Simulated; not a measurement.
**CsTiCl₃: relaxation**

Input:

```yaml
crystal:
  lattice:
    - [5.29809305, 0.0, 0.0]
    - [0.0, 5.29809305, 0.0]
    - [0.0, 0.0, 10.5961861]
  atoms:
    - { symbol: Ti, position: [0.0, 0.0, 0.0], spin: 1.0 }
    - { symbol: Ti, position: [0.0, 0.0, 0.5], spin: -1.0 }
    - { symbol: Cl, position: [0.5, 0.0, 0.0] }
    - { symbol: Cl, position: [0.5, 0.0, 0.5] }
    - { symbol: Cl, position: [0.0, 0.5, 0.0] }
    - { symbol: Cl, position: [0.0, 0.5, 0.5] }
    - { symbol: Cl, position: [0.0, 0.0, 0.25] }
    - { symbol: Cl, position: [0.0, 0.0, 0.75] }
    - { symbol: Cs, position: [0.5, 0.5, 0.25] }
    - { symbol: Cs, position: [0.5, 0.5, 0.75] }
  symmetry: { detect: false, time_reversal: true }
kpoints:
  mp_grid: { grid: [5, 5, 3], shift: [0, 0, 0] }
magnetization:
  spin_polarized: true
scf:
  occupations: { method: gaussian, width: 0.0217 }
  lower_state_search: "off"
hamiltonian:
  pseudopotentials: { kind: paw }
  xc: pbe
  hubbard:
    sites: [{ species: Ti, l: d, u_eff: 5.43 }]
    projectors: all-electron-ortho-atomic
basis:
  ecutwfc: 420
  fft_grid_basis: typed
relax:
  max_steps: 40
  cell: { p_target: 0.0 }
  f_tol: 0.03
output:
  forces: true
  stress: true
  eigenvalues: true
  bader: true
  populations: true
  elf: true
  write_potential: true
  volumetric_format: npy
  dos:
    e_range: [-12, 8]
    de: 0.05
    projected: { site_lists: { Cl: [Cl], Cs: [Cs], Ti: [Ti] } }
  write_density: true
checkpoint:
  read: saved_state
```

Run with:

```bash
dft run input.yaml --threads 2 --pin off --max-ram 4096MiB --backend cpu --events-out ev --progress --plain --runs-dir out
```

Origin of the cell: a known structure type with other elements, at an estimated volume, so it need not be a known compound.

The saved state is a converged single point of the same cell, with its larger moments on Ti1 up, Ti2 down.

The program first moved the atoms by about 0.01 Å at random, to leave a saddle point that the symmetry would hold.

Steps («new basis» is an SCF on plane waves selected anew at the same cell):

```
step  ΔF (meV/atom)  max force component (eV/Å)  P (GPa)  volume (Å³)  SCF iterations   step was
   1            0.0                       0.053     0.13       297.43               6   accepted
   2           -0.1                       0.029     0.04       298.41               7   accepted
   3           -0.2                       0.007    -0.01       299.00              16   accepted
   4           -0.2                       0.002     0.00       298.91              16   accepted
   5           -0.2                       0.002     0.00       298.91               5  new basis
```

Step 1, with forces in eV/Å:

```xyz
10
Lattice="5.298 0.000 0.000 0.000 5.298 0.000 0.000 0.000 10.596" Properties=species:S:1:pos:R:3:forces:R:3 pbc="T T T" step=1
Ti    0.001   -0.010   -0.002   -0.015    0.053    0.010
Ti    0.002    0.009    5.302   -0.004    0.000   -0.032
Cl    2.645    0.008    0.004    0.021   -0.007   -0.007
Cl    2.650    0.007    5.306   -0.007    0.002   -0.004
Cl    0.006    2.653    0.007   -0.008   -0.041   -0.011
Cl   -0.001    2.659    5.297    0.003   -0.013    0.004
Cl   -0.009    0.000    2.644    0.024    0.003    0.043
Cl   -0.007    0.007    7.947   -0.011   -0.002    0.004
Cs    2.643    2.648    2.657   -0.016    0.003   -0.009
Cs    2.658    2.651    7.951    0.013    0.002    0.003
```

Step 2, with forces in eV/Å:

```xyz
10
Lattice="5.305 0.000 0.000 0.000 5.305 -0.001 0.000 -0.001 10.603" Properties=species:S:1:pos:R:3:forces:R:3 pbc="T T T" step=2
Ti    0.003   -0.003    0.003   -0.009    0.029    0.001
Ti   -0.002    0.003    5.306   -0.003   -0.001   -0.009
Cl    2.653    0.008    0.000    0.005   -0.004    0.003
Cl    2.649    0.006    5.306    0.006   -0.004    0.000
Cl    0.002    2.658    0.001   -0.001   -0.025    0.001
Cl   -0.001    2.655    5.301   -0.002    0.005    0.004
Cl    0.002    0.003    2.654    0.013   -0.001    0.001
Cl   -0.012    0.005    7.955   -0.005   -0.003    0.000
Cs    2.644    2.654    2.654   -0.013    0.002   -0.001
Cs    2.663    2.654    7.955    0.010    0.002   -0.001
```

Step 5, with forces in eV/Å:

```xyz
10
Lattice="5.310 0.000 0.000 0.000 5.310 -0.001 0.000 -0.002 10.603" Properties=species:S:1:pos:R:3:forces:R:3 pbc="T T T" step=5
Ti    0.000    0.004    0.003   -0.001    0.000   -0.001
Ti   -0.001    0.002    5.304    0.000    0.001    0.001
Cl    2.654    0.004    0.003    0.000    0.000    0.000
Cl    2.654    0.002    5.304    0.001   -0.001    0.000
Cl   -0.001    2.659    0.002    0.001   -0.001    0.001
Cl   -0.001    2.657    5.304    0.000    0.000    0.000
Cl    0.015    0.003    2.653   -0.001    0.000    0.000
Cl   -0.016    0.002    7.955    0.000    0.000    0.000
Cs    2.635    2.658    2.653   -0.002    0.000    0.000
Cs    2.674    2.656    7.954    0.001    0.000    0.000
```

```
Free energy lowered by                                  : 0.2 meV/atom
Volume change                                           : 0.50 %
Final pressure                                          : 0.00 GPa
Relaxation steps listed                                 : 5
Site moments at the end (small spheres, which read low) : Ti1 +1.6, Ti2 -1.6 μB
Total moment                                            : 0.00 μB
```

Caveats: the magnetic state was chosen at the start cell and may not be the lowest after relaxing; the program displaced the start to leave a saddle point.

Time: 15 min on 2 threads of Arm Neoverse V1 (shared host), peak memory 1.3 GiB, from a saved density.
